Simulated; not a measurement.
EuMg (CsCl-type structure)

Method: PBE+U (U_eff = 6 eV on Eu 4f), scalar-relativistic; collinear spin; PAW, 420 eV, 8×8×4 k-mesh, Gaussian smearing of 0.05 eV; PAW files: the program's generated set soft_2.

```xyz
4
Lattice="4.0706 0.0000 0.0000 0.0000 4.0706 4.0706 0.0000 0.0000 8.1412" Properties=species:S:1:pos:R:3 pbc="T T T"
Eu    0.0000    0.0000    0.0000
Mg    2.0353    2.0353    2.0353
Eu    0.0000    0.0000    4.0706
Mg    2.0353    2.0353    6.1059
```

The structure was built from a prototype; whether the compound forms in it isn't claimed.

Magnetic state: antiferromagnetic, site spin moments Eu 7.06, -7.06 μB.

The cell above was scaled in volume, and shape and atoms were relaxed at each volume within its symmetry. Energies are counted from the cell above.

Cell and atoms are those of this level's equilibrium.

```tsv
V (Å³/atom)	ΔE (meV/atom)	P (GPa)	largest moment (μB)
31.87	7.2	1.4	7.05
32.38	3.5	1.0	7.06
33.05	1.0	0.5	7.06
33.72	0.0	0.0	7.06
34.40	0.9	-0.4	7.06
35.07	3.5	-0.8	7.07
36.09	10.3	-1.3	7.07
37.10	20.1	-1.8	7.08
```

(1) What do the points give for the equilibrium volume, the bulk modulus and its pressure derivative (third-order Birch–Murnaghan)?

Answer:

(1) V0 = 33.70 Å³/atom, B0 = 21 GPa, B0′ isn't fixed: the energies give 3.0, and a fit of the pressures differs by over 0.35.

B0·V0 = 21.4 GPa × 33.70 Å³ = 4.50 eV/atom sets the scale: near the minimum ΔE ≈ ½ B0 V0 x², with x = V/V0 − 1, and a pressure of 0.21 GPa squeezes the volume by about 1 %. At the ends of the curve: x = −5.4 % predicts 6.6 meV/atom and the run gives 7.2; x = +10.1 % predicts 22.9 meV/atom and the run gives 20.1. The curve is steeper than the parabola on the compressed side and flatter on the expanded side: the bulk modulus rises with pressure.

No spin–orbit coupling, a notable omission for heavy elements. The run wasn't fully tested for a lower electronic state. Site moments are of spin, integrated over atomic spheres.

Timing: 8 of the runs behind this (inputs of 4 atoms) took 28 to 84 s of wall time each (median 31 s), on 2 threads of Arm Neoverse V1. Launch command: `dft run input.yaml --threads 2 --pin off --max-ram 2662MiB --backend cpu --events-out ev --progress --plain --runs-dir out`. The hosts were shared, and the program was a development build.
